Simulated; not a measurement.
Optical constants of CdPt3C

These are results of DFT PBEsol, scalar-relativistic, plane waves, PAW, not measurements. Settings: 420 eV plane-wave cutoff, Γ-centred 8×8×8 mesh, Fermi-Dirac smearing of 0.15 eV. No spin polarisation.

The cell, relaxed at this level:
```yaml
crystal:
  lattice:
    - [4.17314, 0.00000, 0.00000]
    - [0.00000, 4.17314, 0.00000]
    - [0.00000, 0.00000, 4.17314]
  atoms:
    - { symbol: Cd, position: [0.50000, 0.50000, 0.50000] }
    - { symbol: Pt, position: [0.50000, 0.00000, 0.00000] }
    - { symbol: Pt, position: [0.00000, 0.50000, 0.00000] }
    - { symbol: Pt, position: [0.00000, 0.00000, 0.50000] }
    - { symbol: C, position: [0.00000, 0.00000, 0.00000] }
```

The cell was built by swapping an element in a database structure (itself possibly hypothetical) and relaxing; it need not be the stable form of this composition. In a metal these results depend on the k mesh and the smearing. Spin–orbit coupling is left out, which matters for heavy elements.

Independent-particle response (no local fields, no excitons) on a 14×14×14 mesh, broadened by 0.1 eV; the Drude term is undamped and its weight carries the smearing above, which sets much of it in a semimetal. The run couldn't bound its error over part or most of this range, so small peaks and near ties are unsure. Light polarised along y. ε₁ lacks the small share of bands above those solved.

Question: Tabulate ε₁ and ε₂ against photon energy.

Answer:
```tsv
E (eV)	ε₁	ε₂
0.3	-88.24	67.81
0.8	-29.33	52.61
1.3	-11.09	14.10
1.8	0.40	12.68
2.3	1.30	12.25
2.8	3.21	7.36
3.3	1.73	10.97
3.8	2.30	7.29
4.3	5.45	6.61
4.8	3.31	10.90
5.3	1.31	9.88
5.8	0.85	9.20
6.3	0.58	8.49
6.8	-1.68	7.70
7.3	-0.52	5.22
7.8	0.36	5.69
8.3	-1.12	6.61
8.8	-0.66	5.10
9.3	0.34	4.68
9.8	-1.69	6.18
10.3	-1.96	4.34
10.8	-1.96	3.29
11.3	-1.41	2.54
11.8	-0.89	2.36
```

Question: Where is the highest local maximum of ε₂ between 0.3 and 12 eV?

Answer: At 0.6 eV, where ε₂ = 74.7.

Cost: the PBEsol single point behind this (5 atoms in its input) took 2.7 min of wall time on one thread (processor not recorded). The program was a development build.
